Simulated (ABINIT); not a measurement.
# TiO (F-43m) in ABINIT: a series of runs

One crystal, TiO, is run at these levels: LDA, PBEsol; tasks: single point.

Everything below comes from runs of ABINIT 10.8.3 (patched build). Logs are shortened: lines on timing, memory, paths and dates and some standing lists are left out, and cuts for length are marked. The log counts tension as positive stress, the text compression.

## Step 1: Starting point

Symmetry: F-43m, No. 216, cubic system. Conventional cell: a = 4.939 Å, b = 4.939 Å, c = 4.939 Å, α = 90.00°, β = 90.00°, γ = 90.00°. Around Ti (site symmetry -43m) lie 4 O at 2.14 Å. Around O (site symmetry -43m) lie 4 Ti at 2.14 Å.

The cell comes from a database or a generator and needn't be the stable form of this composition.

## Step 2: Single point, LDA

run.abi reads:

```
# Pseudopotentials
pp_dirpath "./"
pseudos "Ti.upf, O.upf"

# Structure
acell 3*1.0
rprim
     0.0000000000     4.6662849025     4.6662849025
     4.6662849025     0.0000000000     4.6662849025
     4.6662849025     4.6662849025     0.0000000000
ntypat 2
znucl 22 8
natom 2
typat 1 2
xred
     0.0000000000     0.0000000000     0.0000000000
     0.2500000000     0.2500000000     0.2500000000

# Plane-wave basis
ecut 1142.878222 eV

# k points
kptopt 1
ngkpt 7 7 7
nshiftk 1
shiftk 0.0 0.0 0.0

# Exchange and correlation
ixc 7

# Bands and occupations
nband 13
occopt 3
tsmear 0.00183747

# SCF cycle
nstep 100
tolvrs 1.0e-10

# Output
iomode 3
prtwf 0
prteig 0
prtebands 0
prtden 1
prtvha 1
prtvclmb 1
prtpot 1
prtelf 1
```

Potentials or basis: PseudoDojo NC SR LDA v0.4 stringent.

On the command line:

```bash
abinit run.abi > log 2>&1
```

run.abo:

```text
.Version 10.8.3 of ABINIT
 Symmetries : space group F-4 3 m (#216); Bravais cF (face-center cubic)
================================================================================
 Values of the parameters that define the memory need of the present run
     intxc =       0    ionmov =       0      iscf =       7    lmnmax =       6
     lnmax =       6     mgfft =      40  mpssoang =       3    mqgrid =    3001
     natom =       2  nloc_mem =       1    nspden =       1   nspinor =       1
    nsppol =       1      nsym =      24    n1xccc =    2501    ntypat =       2
    occopt =       3   xclevel =       1
       mpw =        2677          nfft =       64000          nkpt =          20
================================================================================
================================================================================

--------------------------------------------------------------------------------
------------- Echo of variables that govern the present computation ------------
--------------------------------------------------------------------------------
 -outvars: echo values of preprocessed input variables --------
            acell      1.0000000000E+00  1.0000000000E+00  1.0000000000E+00 Bohr
              amu      4.78800000E+01  1.59994000E+01
             ecut      4.20000000E+01 Hartree
              ixc           7
         kptrlatt        7    0    0      0    7    0      0    0    7
          kptrlen      4.61938638E+01
            natom           2
            nband          13
            ngfft          40      40      40
             nkpt          20
            nstep         100
             nsym          24
           ntypat           2
           occopt           3
        prtebands           0
           prteig           0
           prtelf           1
           prtpot           1
         prtvclmb           1
           prtvha           1
            prtwf           0
            rprim      0.0000000000E+00  4.6662849025E+00  4.6662849025E+00
                       4.6662849025E+00  0.0000000000E+00  4.6662849025E+00
                       4.6662849025E+00  4.6662849025E+00  0.0000000000E+00
          spgroup         216
           tolvrs      1.00000000E-10
           tsmear      1.83747000E-03 Hartree
            typat      1  2
           xangst      0.0000000000E+00  0.0000000000E+00  0.0000000000E+00
                       1.2346458142E+00  1.2346458142E+00  1.2346458142E+00
            xcart      0.0000000000E+00  0.0000000000E+00  0.0000000000E+00
                       2.3331424513E+00  2.3331424513E+00  2.3331424513E+00
             xred      0.0000000000E+00  0.0000000000E+00  0.0000000000E+00
                       2.5000000000E-01  2.5000000000E-01  2.5000000000E-01
            znucl       22.00000    8.00000

================================================================================

 chkinp: Checking input parameters for consistency.

================================================================================
== DATASET  1 ==================================================================

--- !DatasetInfo
iteration_state: {dtset: 1, }
dimensions: {natom: 2, nkpt: 20, mband: 13, nsppol: 1, nspinor: 1, nspden: 1, mpw: 2677, }
cutoff_energies: {ecut:  42.0, pawecutdg:  -1.0, }
electrons: {nelect:   1.80000000E+01, charge:   0.00000000E+00, occopt:   3.00000000E+00, tsmear:   1.83747000E-03, }
meta: {optdriver: 0, ionmov: 0, optcell: 0, iscf: 7, paral_kgb: 0, }
...

 Exchange-correlation functional for the present dataset will be:
  LDA: Perdew-Wang 92 LSD fit to Ceperley-Alder data - ixc=7
  J.P.Perdew and Y.Wang, PRB 45, 13244 (1992)

 Real(R)+Recip(G) space primitive vectors, cartesian coordinates (Bohr,Bohr^-1):
 R(1)=  0.0000000  4.6662849  4.6662849  G(1)= -0.1071516  0.1071516  0.1071516
 R(2)=  4.6662849  0.0000000  4.6662849  G(2)=  0.1071516 -0.1071516  0.1071516
 R(3)=  4.6662849  4.6662849  0.0000000  G(3)=  0.1071516  0.1071516 -0.1071516
 Unit cell volume ucvol=  2.0320938E+02 bohr^3
 Angles (23,13,12)=  6.00000000E+01  6.00000000E+01  6.00000000E+01 degrees

 getcut: wavevector=  0.0000  0.0000  0.0000  ngfft=  40  40  40
         ecut(hartree)=     42.000   => boxcut(ratio)=   2.07771

--- Pseudopotential description ------------------------------------------------
- pspini: atom type   1  psp file is ./Ti.upf
12 -1012 2 -1 1568                            pspcod,pspxc,lmax,lloc,mmax
     nproj     2     2     2

- pspini: atom type   2  psp file is ./O.upf
12 -1012 2 -1 926                             pspcod,pspxc,lmax,lloc,mmax
     nproj     2     2     1

   3.79600043E+02                                ecore*ucvol(ha*bohr**3)
--------------------------------------------------------------------------------

================================================================================

--- !BeginCycle
iteration_state: {dtset: 1, }
solver: {iscf: 7, nstep: 100, nline: 4, wfoptalg: 0, }
tolerances: {tolvrs: 1.00E-10, }
...

     iter   Etot(hartree)      deltaE(h)  residm     vres2
 ETOT  1  -75.663149475716    -7.566E+01 1.629E-01 1.164E+03
 ETOT  2  -73.527632689396     2.136E+00 1.371E-01 1.149E+04
 ETOT  3  -75.914108493154    -2.386E+00 3.248E-02 8.090E+01
 ETOT  4  -75.930327132444    -1.622E-02 2.493E-02 2.394E+01
 ETOT  5  -75.927859201257     2.468E-03 2.249E-03 4.191E+01
 ETOT  6  -75.930943790815    -3.085E-03 4.152E-03 1.867E+01
 ETOT  7  -75.934331514968    -3.388E-03 3.349E-03 1.391E+00
 ETOT  8  -75.934576477219    -2.450E-04 3.972E-03 1.015E-02
 ETOT  9  -75.934578305589    -1.828E-06 2.251E-03 5.130E-03
 ETOT 10  -75.934579216667    -9.111E-07 2.263E-03 8.795E-06
 ETOT 11  -75.934579237352    -2.068E-08 1.062E-03 2.215E-06
 ETOT 12  -75.934579241827    -4.476E-09 9.822E-04 2.355E-07
 ETOT 13  -75.934579242862    -1.034E-09 4.210E-04 7.743E-09
 ETOT 14  -75.934579243130    -2.681E-10 3.732E-04 1.195E-09
 ETOT 15  -75.934579243200    -6.983E-11 2.523E-04 7.713E-11

 At SCF step   15       vres2   =  7.71E-11 < tolvrs=  1.00E-10 =>converged.

 Compute ELF
--------------------------------------------------------------------------------

 Compute kinetic energy density

 Compute gradient of the electron density
 Electron Localization Function (ELF) [min:0;max:1]
)     Maximum=    8.5375E-01  at reduced coord.    0.9250    0.9500    0.9500
)     Minimum=    1.7399E-04  at reduced coord.    0.0000    0.0000    0.0000
   Integrated=    6.0310E+01

--------------------------------------------------------------------------------
 End of ELF section

 Cartesian components of stress tensor (hartree/bohr^3)
  sigma(1 1)=  1.01573661E-03  sigma(3 2)=  0.00000000E+00
  sigma(2 2)=  1.01573661E-03  sigma(3 1)=  0.00000000E+00
  sigma(3 3)=  1.01573661E-03  sigma(2 1)=  0.00000000E+00

--- !ResultsGS
iteration_state: {dtset: 1, }
comment   : Summary of ground state results
lattice_vectors:
- [  0.0000000,   4.6662849,   4.6662849, ]
- [  4.6662849,   0.0000000,   4.6662849, ]
- [  4.6662849,   4.6662849,   0.0000000, ]
lattice_lengths: [   6.59912,    6.59912,    6.59912, ]
lattice_angles: [ 60.000,  60.000,  60.000, ] # degrees, (23, 13, 12)
lattice_volume:   2.0320938E+02
convergence: {deltae: -6.983E-11, res2:  7.713E-11, residm:  2.523E-04, diffor: null, }
etotal    :  -7.59345792E+01
entropy   :   0.00000000E+00
fermie    :   2.57362548E-01
cartesian_stress_tensor: # hartree/bohr^3
- [  1.01573661E-03,   0.00000000E+00,   0.00000000E+00, ]
- [  0.00000000E+00,   1.01573661E-03,   0.00000000E+00, ]
- [  0.00000000E+00,   0.00000000E+00,   1.01573661E-03, ]
pressure_GPa:  -2.9884E+01
xred      :
- [  0.0000E+00,   0.0000E+00,   0.0000E+00, Ti]
- [  2.5000E-01,   2.5000E-01,   2.5000E-01,  O]
cartesian_forces: # hartree/bohr
- [ -0.00000000E+00,  -0.00000000E+00,  -0.00000000E+00, ]
- [ -0.00000000E+00,  -0.00000000E+00,  -0.00000000E+00, ]
force_length_stats: {min:   0.00000000E+00, max:   0.00000000E+00, mean:   0.00000000E+00, }
...

 Integrated electronic density in atomic spheres:
 ------------------------------------------------
 Atom  Sphere_radius  Integrated_density
    1        2.00000          9.42472712
    2        2.00000          6.10615005
================================================================================

 ----iterations are completed or convergence reached----

 Mean square residual over all n,k,spin=   23.628E-07; max=  25.231E-05
 reduced coordinates (array xred) for    2 atoms
       0.000000000000      0.000000000000      0.000000000000
       0.250000000000      0.250000000000      0.250000000000
 rms dE/dt=  0.0000E+00; max dE/dt=  0.0000E+00; dE/dt below (all hartree)
    1       0.000000000000      0.000000000000      0.000000000000
    2       0.000000000000      0.000000000000      0.000000000000

 cartesian coordinates (angstrom) at end:
    1      0.00000000000000     0.00000000000000     0.00000000000000
    2      1.23464581415427     1.23464581415427     1.23464581415427

 cartesian forces (hartree/bohr) at end:
    1     -0.00000000000000    -0.00000000000000    -0.00000000000000
    2     -0.00000000000000    -0.00000000000000    -0.00000000000000
 frms,max,avg= 0.0000000E+00 0.0000000E+00   0.000E+00  0.000E+00  0.000E+00 h/b

 cartesian forces (eV/Angstrom) at end:
    1     -0.00000000000000    -0.00000000000000    -0.00000000000000
    2     -0.00000000000000    -0.00000000000000    -0.00000000000000
 frms,max,avg= 0.0000000E+00 0.0000000E+00   0.000E+00  0.000E+00  0.000E+00 e/A
 length scales=  1.000000000000  1.000000000000  1.000000000000 bohr
              =  0.529177210544  0.529177210544  0.529177210544 angstroms
 Fermi (or HOMO) energy (hartree) =   0.25736   Average Vxc (hartree)=  -0.39894
 Eigenvalues (hartree) for nkpt=  20  k points:
 kpt#   1, nband= 13, wtk=  0.00292, kpt=  0.0000  0.0000  0.0000 (reduced coord)
  -1.85860   -0.99461   -0.99461   -0.99461   -0.47229    0.03443    0.03443    0.03443
   0.20926    0.26948    0.26948    0.34681    0.34681
      occupation numbers for kpt#   1
   2.00000    2.00000    2.00000    2.00000    2.00000    2.00000    2.00000    2.00000
   2.00000    0.00274    0.00274    0.00000    0.00000
 prteigrs : prtvol=0 or 1, do not print more k-points.

--- !EnergyTerms
iteration_state     : {dtset: 1, }
comment             : Components of total free energy in Hartree
kinetic             :  3.44272714919230E+01
hartree             :  1.90217407258725E+01
xc                  : -1.26505393888767E+01
Ewald energy        : -5.04016563862455E+01
psp_core            :  1.86802422339380E+00
local_psp           : -6.57442965368736E+01
non_local_psp       : -2.45408584931472E+00
internal            : -7.59335417201212E+01
'-kT*entropy'       : -1.03752307858130E-03
total_energy        : -7.59345792431998E+01
total_energy_eV     : -2.06628516521276E+03
band_energy         : -9.93418887707390E+00
...

 Cartesian components of stress tensor (hartree/bohr^3)
  sigma(1 1)=  1.01573661E-03  sigma(3 2)=  0.00000000E+00
  sigma(2 2)=  1.01573661E-03  sigma(3 1)=  0.00000000E+00
  sigma(3 3)=  1.01573661E-03  sigma(2 1)=  0.00000000E+00

-Cartesian components of stress tensor (GPa)         [Pressure= -2.9884E+01 GPa]
- sigma(1 1)=  2.98840029E+01  sigma(3 2)=  0.00000000E+00
- sigma(2 2)=  2.98840029E+01  sigma(3 1)=  0.00000000E+00
- sigma(3 3)=  2.98840029E+01  sigma(2 1)=  0.00000000E+00

== END DATASET(S) ==============================================================
================================================================================

 -outvars: echo values of variables after computation  --------
            acell      1.0000000000E+00  1.0000000000E+00  1.0000000000E+00 Bohr
           etotal     -7.5934579243E+01
            fcart     -0.0000000000E+00 -0.0000000000E+00 -0.0000000000E+00
                      -0.0000000000E+00 -0.0000000000E+00 -0.0000000000E+00
            rprim      0.0000000000E+00  4.6662849025E+00  4.6662849025E+00
                       4.6662849025E+00  0.0000000000E+00  4.6662849025E+00
                       4.6662849025E+00  4.6662849025E+00  0.0000000000E+00
           strten      1.0157366131E-03  1.0157366131E-03  1.0157366131E-03
                       0.0000000000E+00  0.0000000000E+00  0.0000000000E+00
           xangst      0.0000000000E+00  0.0000000000E+00  0.0000000000E+00
                       1.2346458142E+00  1.2346458142E+00  1.2346458142E+00
             xred      0.0000000000E+00  0.0000000000E+00  0.0000000000E+00
                       2.5000000000E-01  2.5000000000E-01  2.5000000000E-01
 Calculation completed.
```

Wall time 28 s (1 thread of Arm Neoverse V2, shared host); peak memory 0.07 GiB.

What came out:

| Quantity | Value |
| --- | --- |
| Free energy | -2066.2852 eV |
| Pressure | -29.9 GPa |
| Band gap on the k mesh | none (metal or under the smearing width) |
| Valence electrons inside the program's atomic spheres | Ti 9.42; O 6.11 |

Caveat: the pressure on the cell as given is tens of GPa; semilocal functionals often make such compounds metallic where correlation or magnetic order opens a gap, which also shifts bond lengths.

## Step 3: Single point, PBEsol

run.abi reads:

```
pp_dirpath "./"
pseudos "Ti.upf, O.upf"

acell 3*1.0 Angstrom
rprim
     0.0000000000     2.4692916300     2.4692916300
     2.4692916300     0.0000000000     2.4692916300
     2.4692916300     2.4692916300     0.0000000000
ntypat 2
znucl 22 8
natom 2
typat 1 2
xred
     0.0000000000     0.0000000000     0.0000000000
     0.2500000000     0.2500000000     0.2500000000

ecut 1142.878222 eV

kptopt 1
ngkpt 7 7 7
nshiftk 1
shiftk 0.0 0.0 0.0

ixc -116133

nband 13
occopt 3
tsmear 0.05 eV

nstep 100
tolvrs 1.0e-10

iomode 3
prtwf 0
prtden 0
prteig 0
prtebands 0
enunit 1
```

Potentials or basis: PseudoDojo NC SR PBEsol v0.4 stringent.

On the command line:

```bash
abinit run.abi > log 2>&1
```

Wall time 37 s (1 thread of Arm Neoverse V1, shared host); peak memory 0.08 GiB.

It converged, with:

```yaml
Free_energy: -2064.4232 eV
Pressure: -26.2 GPa
Band_gap_on_the_k_mesh: none (metal or under the smearing width)
Valence_electrons_inside_the_program's_atomic_spheres: Ti 9.41; O 6.11
```

Levels at points of the mesh, in eV from the Fermi level:
```tsv
k point	band 6	band 7	band 8	band 9	band 10	band 11	band 12	band 13
(0.00, 0.00, 0.00)	-6.08	-6.08	-6.08	-1.42	0.34	0.34	2.42	2.42
```

Caveat: so large a pressure means that the cell lies far from this level's equilibrium, or that cutoff or potentials fall short; semilocal functionals often make such compounds metallic where correlation or magnetic order opens a gap, which also shifts bond lengths.
